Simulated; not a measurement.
## Relaxation: YCrO3

input.yaml:

```yaml
crystal:
  lattice:
    - [4.01843232, 0.0, 0.0]
    - [0.0, 4.01843232, 0.0]
    - [0.0, 0.0, 4.01843232]
  atoms:
    - { symbol: Cr, position: [0.0, 0.0, 0.0], spin: -2.3 }
    - { symbol: O, position: [0.5, 0.0, 0.0] }
    - { symbol: O, position: [0.0, 0.5, 0.0] }
    - { symbol: O, position: [0.0, 0.0, 0.5] }
    - { symbol: "Y", position: [0.5, 0.5, 0.5] }
kpoints:
  mp_grid: { grid: [5, 5, 5], shift: [0, 0, 0] }
magnetization:
  spin_polarized: true
scf:
  occupations: { method: tetrahedron_uncorrected }
  lower_state_search: standard
hamiltonian:
  pseudopotentials: { kind: paw }
  xc: pbesol
basis:
  ecutwfc: 420
output:
  forces: true
  stress: true
  eigenvalues: true
relax:
  max_steps: 40
  cell: {}
```

The command:

```bash
dft run input.yaml --threads 1 --pin off --max-ram 2560MiB --backend cpu --events-out ev --progress --plain --runs-dir out
```

Origin of the cell: a known structure type with other elements, at an estimated volume, so it need not be a known compound.

Output (shortened):

```
Warning: relax: with tetrahedron occupations the Hellmann–Feynman forces and the energy need not agree along the walk (scf.occupations.method in the input reference, under Limitations); prefe […]
band count auto-derived: 29 (N_el = 43.0; filled up to band 22; 28 by the electrons, moments and atoms)
Pseudopotentials: kind: paw
Pseudopotential: Cr, paw, valence charge 14, recommended cutoff 420 eV (normal), Cr.paw
Pseudopotential: O, paw, valence charge 6, recommended cutoff 420 eV (normal), O.paw
Pseudopotential: Y, paw, valence charge 11, recommended cutoff 420 eV (normal), Y.paw
Functional definition: PBEsol
  exchange = pbesol_x
  correlation = pbesol_c
Crystal: 5 atoms, lattice volume = 64.889 Å³
Basis set: ecut = 420 eV, 1309 PW (Γ), exchange–correlation on 54×54×54 points (8 copies of the dense FFT grid, shifted against one another)
Bands: 29, of which v1, the nominal top of the filled ones, is band 22 counted from 1 (21 counted from 0)
Symmetry: 48 space group operations
Space group: Pm-3m (ITA 221), of the structure as read, at distance tolerance 4.0e-5 Å
[… 13 lines left out …]
Starting moments: Σ|m| = 2.3 μB on 1 of 5 sites
Functional: x = pbesol(κ = 0.804, μ = 0.123457), c = pbesol(β = 0.046)
SCF iter   1: F=—  HF=-8830.357263 eV  Δρ=3.68e-2  dr2=9.68e-1  dr2_m=2.92e-1  M=-2.929 μB ∫|m|=3.009 μB
SCF iter   2: F=—  HF=-8830.646715 eV  Δρ=1.88e-2  dr2=3.56e-1  dr2_m=1.94e-2  M=-3.000 μB ∫|m|=3.110 μB
SCF iter   3: F=—  HF=-8830.788222 eV  Δρ=7.76e-3  dr2=7.48e-2  dr2_m=2.02e-3  M=-3.000 μB ∫|m|=3.118 μB  defer=17
SCF iter   4: F=—  HF=-8830.866759 eV  Δρ=2.33e-3  dr2=6.86e-3  dr2_m=2.13e-4  M=-3.000 μB ∫|m|=3.122 μB  defer=23
SCF iter   5: F=—  HF=-8830.912152 eV  Δρ=1.10e-3  dr2=1.49e-3  dr2_m=6.10e-6  M=-3.000 μB ∫|m|=3.120 μB  defer=25
SCF iter   6: F=—  HF=-8830.935837 eV  Δρ=8.27e-4  dr2=9.25e-4  dr2_m=1.77e-5  M=-3.000 μB ∫|m|=3.119 μB  defer=25
SCF iter   7: F=—  HF=-8830.959489 eV  Δρ=2.52e-4  dr2=6.92e-5  dr2_m=8.89e-6  M=-3.000 μB ∫|m|=3.116 μB  defer=25
SCF iter   8: F=—  HF=-8830.958747 eV  Δρ=1.35e-4  dr2=3.62e-5  dr2_m=1.95e-6  M=-3.000 μB ∫|m|=3.116 μB  defer=25
SCF iter   9: F=—  HF=-8830.958751 eV  Δρ=7.82e-5  dr2=7.92e-6  dr2_m=6.22e-7  M=-3.000 μB ∫|m|=3.116 μB  defer=25
SCF iter  10: F=—  HF=-8830.958753 eV  Δρ=2.83e-5  dr2=9.92e-7  dr2_m=5.47e-8  M=-3.000 μB ∫|m|=3.115 μB  defer=25
SCF iter  11: F=—  HF=-8830.958753 eV  Δρ=1.00e-5  dr2=1.23e-7  dr2_m=1.28e-8  M=-3.000 μB ∫|m|=3.115 μB  defer=25
SCF iter  12: F=-8830.958753 eV  HF=-8830.958753 eV  Δρ=1.42e-6  dr2=6.05e-9  dr2_m=2.84e-11  M=-3.000 μB ∫|m|=3.115 μB
SCF iter  13: F=-8830.958753 eV  HF=-8830.958753 eV  Δρ=2.49e-7  dr2=9.70e-11  dr2_m=4.19e-12  M=-3.000 μB ∫|m|=3.115 μB
SCF iter  14: F=-8830.958753 eV  HF=-8830.958753 eV  Δρ=7.44e-8  dr2=7.13e-12  dr2_m=7.85e-13  M=-3.000 μB ∫|m|=3.115 μB
SCF iter  15: F=-8830.958753 eV  HF=-8830.958753 eV  Δρ=2.41e-8  dr2=7.74e-13  dr2_m=2.59e-14  M=-3.000 μB ∫|m|=3.115 μB
relax step   1: F+E_penalty+E_count = -8830.958753 eV  Δ(F+E_penalty+E_count) = +0.000e0 eV  max|allowed force component| = 0.0 eV/Å  Δτ_max = 0.0000 Å  P = -26.580 GPa  Ω = 64.889 Å³  (15 SC […]
relax step   2: F+E_penalty+E_count = -8832.021885 eV  Δ(F+E_penalty+E_count) = -1.063e0 eV  max|allowed force component| = 0.0 eV/Å  Δτ_max = 0.0000 Å  P = -7.047 GPa  Ω = 55.854 Å³  energy […]
relax step   3: F+E_penalty+E_count = -8832.073431 eV  Δ(F+E_penalty+E_count) = -5.155e-2 eV  max|allowed force component| = 0.0 eV/Å  Δτ_max = 0.0000 Å  P = +2.741 GPa  Ω = 53.187 Å³  energy […]
relax step   4: F+E_penalty+E_count = -8832.075812 eV  Δ(F+E_penalty+E_count) = -2.381e-3 eV  max|allowed force component| = 0.0 eV/Å  Δτ_max = 0.0000 Å  P = -0.155 GPa  Ω = 53.908 Å³  energy […]
relax step   5: F+E_penalty+E_count = -8832.076012 eV  Δ(F+E_penalty+E_count) = -2.003e-4 eV  max|allowed force component| = 0.0 eV/Å  Δτ_max = 0.0000 Å  P = -0.003 GPa  Ω = 53.869 Å³  energy […]
relax step   6: F+E_penalty+E_count = -8832.056770 eV  Δ(F+E_penalty+E_count) = +1.924e-2 eV  max|allowed force component| = 0.0 eV/Å  Δτ_max = 0.0000 Å  P = -0.677 GPa  Ω = 53.869 Å³  stress off target by 6.77e-1 GPa […]
relax step   7: F+E_penalty+E_count = -8832.057944 eV  Δ(F+E_penalty+E_count) = -1.174e-3 eV  max|allowed force component| = 0.0 eV/Å  Δτ_max = 0.0000 Å  P = +0.021 GPa  Ω = 53.695 Å³  energy […]
relax step   8: F+E_penalty+E_count = -8832.057242 eV  Δ(F+E_penalty+E_count) = +7.019e-4 eV  max|allowed force component| = 0.0 eV/Å  Δτ_max = 0.0000 Å  P = +0.002 GPa  Ω = 53.695 Å³  stress off target by 1.93e-3 GPa […]
SCF 1 converged in 13 iterations: F = -8832.057242 eV  dr2 = 3.77e-10
a single-point calculation of the run's input, under the relaxation's own `scf.mixing.negative_modes` where the relaxation goes by `scf.lower_state_search: light` itself or types `scf.max_ite […]
SCF converged after 6 iterations
Magnetization: -3.0000 μB (20.0000 up, 23.0000 down)
Absolute magnetization: 3.0693 μB (∫|ρ↑−ρ↓|, with the PAW one-centre terms)
Spin contamination: 0.0096 ħ² per cell (⟨S²⟩ above its minimum at these occupations)
Per-site moments (μB) at R_I (Å): [(-2.161209, 0.778108), (-0.043401, 0.778108), (-0.043401, 0.778108), (-0.043401, 0.778108), (-0.058937, 1.100411)]
Free energy (F): -8832.057242 eV
Harris-Foulkes:  -8832.057242 eV  (|F-HF|=1.82e-12)
Internal energy: -8832.057242 eV  (E = F + TS)
E sigma→0 (E₀):  -8832.057242 eV
Fermi energy:    14.562194 eV
--- Per-component energies (eV) ---
  E_band       = -230.599235
  E_kinetic    = 1172.437614
  E_local      = -2996.015002  (includes V_loc(G=0)·N_el)
  E_nonlocal   = 278.895309
  E_hartree    = 1186.458165
  E_xc         = -530.329360
  E_vxc        = -658.256400  (∫ρ·V_xc dr)
  E_paw        = -4398.636355  (= ΣΔE_a)
  E_vpaw       = -400.584919  (= ΣTr[D̂ρ^β])
  E_aug_tail   = 0.007974  (compensation charges beyond the density's cutoff)
  E_ewald      = -3545.290222
  E_core_change = 0.414636  (= ΣΔE_core)
  E_smearing   = -0.000000  (= −TS)
  Σ components = -8832.057242   (vs F -8832.057242, Δ=0.00e0)
--- Forces (eV/Å), atoms counted from 1 ---
  atom   1  Cr     0.000000    -0.000000    -0.000000
  atom   2  O     -0.000000     0.000000     0.000000
  atom   3  O     -0.000000    -0.000000     0.000000
  atom   4  O     -0.000000    -0.000000     0.000000
  atom   5  Y     -0.000000     0.000000     0.000000
  max |Σ_I F_I| component: 0.0 eV/Å
--- Stress (GPa, compression-positive) ---
        0.001931       0.000000      -0.000000
        0.000000       0.001931      -0.000000
       -0.000000      -0.000000       0.001931
  P = ⅓ Tr σ = 0.0019 GPa (0.019 kbar)
--- Relaxed structure (6 steps of the walk, 6 accepted, 2 SCFs on fresh bases) ---
  F+E_penalty+E_count = -8832.057242 eV   max|allowed force component| = 0.0 eV/Å   (the final SCF, on the basis selected at the relaxed cell)
  cell:  # Å, volume = 53.6954 Å³
    - [3.772644, 0.0, 0.0]
    - [0.0, 3.772644, 0.0]
    - [0.0, 0.0, 3.772644]
  atoms:
    - { symbol: Cr, position: [0.0, 0.0, 0.0] }
    - { symbol: O, position: [0.500000, 0.0, 0.0] }
    - { symbol: O, position: [0.0, 0.5, 0.0] }
    - { symbol: O, position: [0.0, 0.0, 0.5] }
    - { symbol: Y, position: [0.500000, 0.5, 0.5] }
```

Caveats: forces and stress under tetrahedra may miss the slope of the energy; one start, so the magnetic state may not be the lowest; the end state was compared with a single point and may differ; the k mesh is coarse if the cell is a metal; the relaxation held the start's symmetry, so the end may be a saddle point.

Time: 23 s on 1 thread of Arm Neoverse V2 (shared host), peak memory 0.33 GiB, from the program's own first density.
